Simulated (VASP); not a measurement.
Crystal: CrBr2.

```
Cr Br
1.0
     1.96730    3.40746    0.00000
    -5.90190    3.40746    0.00000
     0.00000    0.00000    6.34732
Cr Br
2 4
Direct
  0.00000 0.00000 0.00000
  0.50000 0.50000 0.00000
  0.50000 0.16667 0.25200
  0.00000 0.66667 0.25200
  0.50000 0.83333 0.74800
  0.00000 0.33333 0.74800
```

Measurements of this composition are mostly on another form, of space group No. 12.

Base run:

| Item | Value |
| --- | --- |
| Program | VASP 6.6.1 |
| Functional | r2SCAN |
| Potentials or basis | VASP PAW PBE potentials, release 64 (Cr_pv, Br) |
| Cutoff | 520 eV |
| k mesh | 5 × 3 × 3 |
| Occupations | gaussian, width 0.05 eV |
| Spin | collinear spin, antiferromagnetic start |
| Starting moments | [3.0, -3.0, 0.0, 0.0, 0.0, 0.0] μB |

Its results: band gap on the k mesh 0.17 eV; pressure -4.2 GPa; net moment 0.00 μB per cell; site moments Cr +3.75, -3.75; Br +0.04, -0.04 μB; largest force 0.998 eV/Å.

**Question.** The run is repeated on the same cell with these changes: functional from r2SCAN to PBE; further incar settings from ALGO = Normal; EDIFF = 1e-06; NBANDS = 39 to ALGO = Normal; EDIFF = 1e-06. What comes out?

**Answer.** Band gap on the k mesh none (metal or under the smearing width); pressure -3.8 GPa; net moment 0.00 μB per cell; site moments Cr +3.70, -3.70; Br -0.01, +0.01 μB; largest force 0.852 eV/Å.

Caveats: the PAW data sets were made with another functional, which shifts forces and pressure a little (some runs); an odd mesh through Γ misses points on the zone boundary, where band edges often lie (some runs); this functional lacks dispersion, which binds the layers, so the pressure and a relaxed spacing across them are unreliable (some runs); semilocal functionals often make such compounds metallic where correlation or magnetic order opens a gap, which also shifts bond lengths (some runs).

Not every run made on this cell is shown here.

Wall time of the runs with 6 atoms in the input: PBE single point, 1.9 min; r2SCAN single point, 6.4 min. They ran on one MPI rank of Intel Xeon 6975P-C (Granite Rapids). Launch command: `mpirun -np 1 vasp_std > vasp.out`. The times give a sense of scale, and aren't a controlled comparison. The hosts were shared, so the times are rough.
